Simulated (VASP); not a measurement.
# Al7InAs8 (F-43m) in VASP: a series of runs

Runs on Al7InAs8. Level: PBE. Tasks: relaxation of cell and atoms.

Everything below comes from runs of VASP 6.6.1. Logs are shortened: lines on timing, memory, paths and dates and some standing lists are left out, and cuts for length are marked.

## Step 1: The structure

Symmetry: F-43m, No. 216, cubic system. The conventional cell has a = 11.415 Å, b = 11.415 Å, c = 11.415 Å, α = 90.00°, β = 90.00°, γ = 90.00°. In (site symmetry -43m) is surrounded by 4 As at 2.47 Å. Al (site symmetry 2mm) is surrounded by 4 As at 2.47 Å. Al (site symmetry -43m) has 4 As at 2.47 Å as nearest neighbours. Around As (site symmetry 3m) lie 1 In at 2.47 Å and 3 Al at 2.47 Å. Around As (site symmetry 3m) lie 4 Al at 2.47 Å.

The cell was built by a generator and needn't be a form met in nature.

## Step 2: Relaxation of cell and atoms, PBE

The input, INCAR:

```
SYSTEM = Al7InAs8
PREC     = Accurate       ! precision mode
ENCUT    = 600            ! plane-wave cutoff, eV
EDIFF    = 1E-6           ! SCF threshold, eV
ISMEAR   = 0              ! smearing method
SIGMA    = 0.03           ! smearing width, eV
LREAL    = .FALSE.        ! projectors in reciprocal space
LASPH    = .TRUE.         ! aspherical terms in the spheres
NELM     = 80             ! most SCF steps
ALGO     = Normal         ! electronic algorithm
ISIF     = 3              ! what is computed and relaxed
LWAVE    = .FALSE.        ! write WAVECAR
LCHARG   = .FALSE.        ! write CHGCAR
GGA      = PE             ! functional
IBRION   = 2              ! ionic algorithm
NSW      = 90             ! ionic steps
EDIFFG   = -0.01          ! ionic threshold
KPAR     = 4
```

The input, KPOINTS:

```
Automatic mesh
0
G
  6 6 6
  0 0 0
```

The input, POSCAR:

```
Al7InAs8
1.0
    5.7077000000     -5.7077000000      0.0000000000
    5.7077000000      0.0000000000      5.7077000000
    0.0000000000     -5.7077000000      5.7077000000
In Al As
1 7 8
Direct
    0.5000000000      0.0000000000      0.0000000000
    0.5000000000      0.0000000000      0.5000000000
    0.5000000000      0.5000000000      0.0000000000
    0.5000000000      0.5000000000      0.5000000000
    0.0000000000      0.0000000000      0.0000000000
    0.0000000000      0.0000000000      0.5000000000
    0.0000000000      0.5000000000      0.0000000000
    0.0000000000      0.5000000000      0.5000000000
    0.3750000000      0.3750000000      0.8750000000
    0.3750000000      0.3750000000      0.3750000000
    0.3750000000      0.8750000000      0.8750000000
    0.3750000000      0.8750000000      0.3750000000
    0.8750000000      0.3750000000      0.8750000000
    0.8750000000      0.3750000000      0.3750000000
    0.8750000000      0.8750000000      0.8750000000
    0.8750000000      0.8750000000      0.3750000000
```

Potentials or basis: VASP PAW PBE potentials, release 64 (In_d, Al, As).

Command:

```console
$ cat potpaw_PBE.64/In_d/POTCAR potpaw_PBE.64/Al/POTCAR potpaw_PBE.64/As/POTCAR > POTCAR
$ mpirun -np 4 vasp_std > vasp.out
```

OUTCAR:

```text
SYSTEM = Al7InAs8
   PREC = Accurate
   ENCUT = 600
   EDIFF = 1E-6
   ISMEAR = 0
   LREAL = .FALSE.
   LASPH = .TRUE.
   NELM = 80
   ISIF = 3
   GGA = PE
   IBRION = 2
   NSW = 90
   EDIFFG = -0.01

 ion  position               nearest neighbor table
   1  0.500  0.000  0.000-   9 2.47  11 2.47  12 2.47  15 2.47
   2  0.500  0.000  0.500-  10 2.47  11 2.47  12 2.47  16 2.47
   3  0.500  0.500  0.000-   9 2.47  10 2.47  11 2.47  13 2.47
   4  0.500  0.500  0.500-   9 2.47  10 2.47  12 2.47  14 2.47
   5  0.000  0.000  0.000-  11 2.47  13 2.47  15 2.47  16 2.47
   6  0.000  0.000  0.500-  12 2.47  14 2.47  15 2.47  16 2.47
[... 8 lines left out ...]
  15  0.875  0.875  0.875-   1 2.47   5 2.47   6 2.47   7 2.47
  16  0.875  0.875  0.375-   2 2.47   5 2.47   6 2.47   8 2.47

  LATTYP: Found a face centered cubic cell.
 ALAT       =    11.4154000000

  Lattice vectors:

 A1 = (   5.7077000000,  -5.7077000000,   0.0000000000)
 A2 = (   5.7077000000,   0.0000000000,   5.7077000000)
 A3 = (   0.0000000000,  -5.7077000000,   5.7077000000)

Analysis of symmetry for initial positions (statically):
=====================================================================
 Subroutine PRICEL returns:
 Original cell was already a primitive cell.

 Routine SETGRP: Setting up the symmetry group for a
 face centered cubic supercell.

 Subroutine GETGRP returns: Found 24 space group operations
 (whereof  4 operations were pure point group operations)
 out of a pool of 48 trial point group operations.

The static configuration has the point symmetry C_2v.
 The point group associated with its full space group is T_d .

Analysis of symmetry for dynamics (positions and initial velocities):
=====================================================================
 Subroutine PRICEL returns:
 Original cell was already a primitive cell.

 Routine SETGRP: Setting up the symmetry group for a
 face centered cubic supercell.

 Subroutine GETGRP returns: Found 24 space group operations
 (whereof  4 operations were pure point group operations)
 out of a pool of 48 trial point group operations.

The dynamic configuration has the point symmetry C_2v.
 The point group associated with its full space group is T_d .

 Subroutine INISYM returns: Found 24 space group operations
 (whereof  4 operations are pure point group operations),
 and found     1 'primitive' translations

----------------------------------------------------------------------------------------

                                     Primitive cell

  volume of cell :     371.8891

  direct lattice vectors                    reciprocal lattice vectors
     5.707700000 -5.707700000  0.000000000     0.087600960 -0.087600960 -0.087600960
     5.707700000  0.000000000  5.707700000     0.087600960  0.087600960  0.087600960
     0.000000000 -5.707700000  5.707700000    -0.087600960 -0.087600960  0.087600960

  length of vectors
     8.071906750  8.071906750  8.071906750     0.151729314  0.151729314  0.151729314

  position of ions in fractional coordinates (direct lattice)
     0.500000000  0.000000000  0.000000000
     0.500000000  0.000000000  0.500000000
     0.500000000  0.500000000  0.000000000
     0.500000000  0.500000000  0.500000000
     0.000000000  0.000000000  0.000000000
     0.000000000  0.000000000  0.500000000
[... 8 lines left out ...]
     0.875000000  0.875000000  0.875000000
     0.875000000  0.875000000  0.375000000

  ion indices of the primitive-cell ions
   primitive index   ion index
                 1           1
                 2           2
                 3           3
                 4           4
                 5           5
                 6           6
[... 8 lines left out ...]
                15          15
                16          16

----------------------------------------------------------------------------------------

 KPOINTS: Automatic mesh

Automatic generation of k-mesh.
 Grid dimensions read from file:
 generate k-points for:    6    6    6

 Generating k-lattice:

  Cartesian coordinates                     Fractional coordinates (reciprocal lattice)
     0.014600160 -0.014600160 -0.014600160     0.166666667  0.000000000  0.000000000
     0.014600160  0.014600160  0.014600160     0.000000000  0.166666667  0.000000000
    -0.014600160 -0.014600160  0.014600160     0.000000000  0.000000000  0.166666667

  Length of vectors
     0.025288219  0.025288219  0.025288219

  Shift w.r.t. Gamma in fractional coordinates (k-lattice)
     0.000000000  0.000000000  0.000000000

 Subroutine IBZKPT returns following result:
 ===========================================

 Found     16 irreducible k-points:

 Following reciprocal coordinates:
            Coordinates               Weight
  0.000000  0.000000  0.000000      1.000000
  0.166667  0.000000  0.000000      8.000000
  0.333333  0.000000  0.000000      8.000000
  0.500000  0.000000  0.000000      4.000000
  0.166667  0.166667  0.000000      6.000000
  0.333333  0.166667  0.000000     24.000000
[... 8 lines left out ...]
 -0.333333  0.333333  0.166667     24.000000
 -0.333333  0.500000  0.166667     12.000000
   k-points           NKPTS =     16   k-points in BZ     NKDIM =     16   number of bands    NBANDS=     46
   number of dos      NEDOS =    301   number of ions     NIONS =     16
   total plane-waves  NPLWV = 262144
   dimension x,y,z NGX =    64 NGY =   64 NGZ =   64
   dimension x,y,z NGXF=   128 NGYF=  128 NGZF=  128
   ions per type =               1   7   8
   NGX,Y,Z   is equivalent  to a cutoff of  13.18, 13.18, 13.18 a.u.
   NGXF,Y,Z  is equivalent  to a cutoff of  26.36, 26.36, 26.36 a.u.
 SYSTEM =  Al7InAs8
   PREC   = accura    normal or accurate (medium, high low for compatibility)
   ISTART =      0    job   : 0-new  1-cont  2-samecut
   ICHARG =      2    charge: 1-file 2-atom 10-const
   ISPIN  =      1    spin polarized calculation?
   LNONCOLLINEAR =      F non collinear calculations
   LSORBIT =      F    spin-orbit coupling
   LASPH  =      T    aspherical Exc in radial PAW
   ENCUT  =  600.0 eV  44.10 Ry    6.64 a.u.  16.12 16.12 16.12*2*pi/ulx,y,z
   NELM   =     80;   NELMIN=  2; NELMDL= -5     # of ELM steps
   EDIFF  = 0.1E-05   stopping-criterion for ELM
   LREAL  =      F    real-space projection
   EDIFFG = -.1E-01   stopping-criterion for IOM
   NSW    =     90    number of steps for IOM
   IBRION =      2    ionic relax: 0-MD 1-quasi-New 2-CG
   NFREE  =      1    steps in history (QN), initial steepest desc. (CG)
   ISIF   =      3    stress and relaxation
   ISYM   =      2    0-nonsym 1-usesym 2-fastsym
   POTIM  = 0.5000    time-step for ionic-motion
   TEBEG  =    0.0;   TEEND  =   0.0 temperature during run
   PSTRESS=    0.0 pullay stress
   NELECT =      74.0000    total number of electrons
   NUPDOWN=      -1.0000    fix difference up-down
   EMIN   =  10.00;   EMAX   =-10.00  energy-range for DOS
   EFERMI =   0.00;   METHOD = LEGACY
   ISMEAR =     0;   SIGMA  =   0.03  broadening in eV -4-tet -1-fermi 0-gaus
   EFERMI_NEDOS =   21; number of points for ismear=-14 and -15
   IALGO  =     38    algorithm
   IMIX   =      4    mixing-type and parameters
     AMIX     =   0.40;   BMIX     =  1.00
     AMIX_MAG =   1.60;   BMIX_MAG =  1.00
  volume/ion in A,a.u.               =      23.24       156.85
  Fermi-wavevector in a.u.,A,eV,Ry     =   0.955757  1.806119 12.428540  0.913472
  Thomas-Fermi vector in A             =   2.084624
   LORBIT       =      0    0 simple, 1 ext, 2 COOP (PROOUT), +10 PAW based schemes
   GGA     = PE    functional components
   LHFCALC =     F    Hartree Fock is set to
   AEXX    =    0.0000 exact exchange contribution
   IVDW    =     0    specifies the selected vdW correction
   LEPSILON=     F    determine dielectric tensor
   LRPA    =     F    only Hartree local field effects (RPA)
 conjugate gradient relaxation of ions
 non-spin polarized calculation
 Gauss-broadening in eV      SIGMA  =   0.03
  energy-cutoff  :      600.00
  volume of cell :      371.89
 maximum number of plane-waves:     12446
   NGX = 33   NGY = 33   NGZ = 33

--------------------------------------- Ionic step        1  -------------------------------------------

 number of electron      74.0000006 magnetization

 Free energy of the ion-electron system (eV)
  ---------------------------------------------------
  ext. energy  EPLUGINS =         0.00000000
  ---------------------------------------------------
  free energy    TOTEN  =       -72.80582582 eV

  energy without entropy =      -72.80582582  energy(sigma->0) =      -72.80582582

 E-fermi :   4.1620     XC(G=0):  -9.0629

 val. band max:        4.0345540457   @ k =   0.0000   0.0000   0.0000
 cond. band min:       5.4644506350   @ k =   0.0000   0.0000   0.0000
 fundamental gap:      1.4298965893
 Fermi energy:         4.1620346836

 k-point     1 :       0.0000    0.0000    0.0000
  band No.  band energies     occupation
      1     -10.2949      2.00000
      2     -10.2949      2.00000
      3     -10.2949      2.00000
      4     -10.0710      2.00000
      5     -10.0710      2.00000
      6      -7.8928      2.00000
[... 1102 lines left out ...]
      5.78871     -8.68159      2.89435         0.000000      0.020982      0.000000
[... 8 lines left out ...]
     10.19388    -10.19388     10.06659        -0.006666      0.006666      0.006666
     10.13054     -7.23558      7.23619        -0.002385     -0.002385     -0.002385
 -----------------------------------------------------------------------------------
    total drift:                                0.000001     -0.000001      0.000001

  FREE ENERGIE OF THE ION-ELECTRON SYSTEM (eV)
  ---------------------------------------------------
  free  energy   TOTEN  =       -73.2881035857 eV

  energy  without entropy=      -73.2881035857  energy(sigma->0) =      -73.28810359

--------------------------------------- Ionic step        8  -------------------------------------------

 number of electron      73.9999990 magnetization

 Free energy of the ion-electron system (eV)
  ---------------------------------------------------
  ext. energy  EPLUGINS =         0.00000000
  ---------------------------------------------------
  free energy    TOTEN  =       -73.28827016 eV

  energy without entropy =      -73.28827016  energy(sigma->0) =      -73.28827016

 E-fermi :   3.8597     XC(G=0):  -8.9006

 val. band max:        3.6737268665   @ k =   0.0000   0.0000   0.0000
 cond. band min:       5.0716052758   @ k =   0.0000   0.0000   0.0000
 fundamental gap:      1.3978784094
 Fermi energy:         3.8596913551

 k-point     1 :       0.0000    0.0000    0.0000
  band No.  band energies     occupation
      1     -10.2925      2.00000
      2     -10.2925      2.00000
      3     -10.2925      2.00000
      4     -10.1564      2.00000
      5     -10.1564      2.00000
      6      -7.9999      2.00000
[... 798 lines left out ...]
      2.89654     -5.78715      2.89358         0.003722     -0.000000      0.000000
      5.78715     -2.89654      2.89358         0.000000     -0.003722      0.000000
      5.78715     -5.78715      5.78418         0.000000     -0.000000     -0.003722
      5.78715     -5.78715      0.00297         0.000000     -0.000000      0.003722
      5.78715     -8.67776      2.89358         0.000000      0.003722      0.000000
[... 8 lines left out ...]
     10.19108    -10.19108     10.06395        -0.004106      0.004106      0.004106
     10.12770     -7.23375      7.23412        -0.002131     -0.002131     -0.002131
 -----------------------------------------------------------------------------------
    total drift:                                0.000001     -0.000001      0.000001

  FREE ENERGIE OF THE ION-ELECTRON SYSTEM (eV)
  ---------------------------------------------------
  free  energy   TOTEN  =       -73.2882701563 eV

  energy  without entropy=      -73.2882701563  energy(sigma->0) =      -73.28827016

 reached required accuracy - stopping structural energy minimisation
```

Run time: 6.7 min. Hardware: 4 MPI ranks of AMD EPYC 9R45 (Zen 5), shared host; peak memory 0.84 GiB.

Results:

| Quantity | Value |
| --- | --- |
| Free energy | -73.2883 eV |
| Relaxed volume | 24.23 Å³/atom |
| Relaxed cell | a = 8.184 Å, b = 8.184 Å, c = 8.184 Å, α = 60.00°, β = 60.00°, γ = 60.00° |
| Space group after relaxing (to 0.05 Å) | F-43m (No. 216) |
| Energy gained by relaxing | 30.2 meV/atom |
| Ionic steps | 8 |
| Pressure after relaxing | 0.0 GPa |
| Band gap on the k mesh | 1.40 eV, direct |

Step by step:
```
step  energy change (eV)  largest force (eV/Å)  pressure (GPa)  volume (Å³)
   1              0.0000                1.6347            3.35       371.89
   2             -0.4049                0.3098           -1.65       398.66
   3             -0.4213                0.4954           -0.91       393.90
   4             -0.4772                0.1475           -0.13       388.60
   5             -0.4808                0.0654            0.14       386.88
   6             -0.4822                0.0278           -0.02       387.78
   7             -0.4823                0.0210           -0.05       387.95
   8             -0.4824                0.0071           -0.01       387.64
```

Final structure:
```cif
data_structure
_symmetry_space_group_name_H-M 'P 1'
_symmetry_Int_Tables_number 1
_cell_length_a 8.1843
_cell_length_b 8.1843
_cell_length_c 8.1843
_cell_angle_alpha 60.000
_cell_angle_beta 60.000
_cell_angle_gamma 60.000
_cell_volume 387.64
loop_
_atom_site_label
_atom_site_type_symbol
_atom_site_fract_x
_atom_site_fract_y
_atom_site_fract_z
_atom_site_occupancy
In1 In 0.50000 0.00000 0.00000 1
Al1 Al 0.50026 0.00026 0.49974 1
Al2 Al 0.50026 0.49974 0.00026 1
Al3 Al 0.50026 0.49974 0.49974 1
Al4 Al 0.99974 0.00026 0.00026 1
Al5 Al 0.99974 0.00026 0.49974 1
Al6 Al 0.99974 0.49974 0.00026 1
Al7 Al 0.00000 0.50000 0.50000 1
As1 As 0.36951 0.39148 0.86951 1
As2 As 0.37505 0.37498 0.37498 1
As3 As 0.36951 0.86951 0.86951 1
As4 As 0.36951 0.86951 0.39148 1
As5 As 0.87498 0.37498 0.87505 1
As6 As 0.87498 0.37498 0.37498 1
As7 As 0.89148 0.86951 0.86951 1
As8 As 0.87498 0.87505 0.37498 1
```

Levels at points of the mesh, in eV from the valence-band top:
```csv
k point,band 33,band 34,band 35,band 36,band 37,band 38,band 39,band 40,band 41,band 42
"(0.00, 0.00, 0.00)",-0.72,-0.72,0.00,0.00,0.00,1.40,1.47,1.47,1.47,1.60
"(0.50, 0.00, 0.00)",-1.50,-0.60,-0.60,-0.36,-0.36,2.18,2.25,2.35,2.40,2.40
"(0.50, 0.50, 0.00)",-1.28,-1.09,-0.91,-0.75,-0.75,2.43,2.51,3.09,3.09,3.15
```

Caveat: spin-orbit coupling is left out, which moves the levels of the heavy elements. PBE gaps usually lie below the measured ones, often by a third to a half.

[end of part 1 of 2]
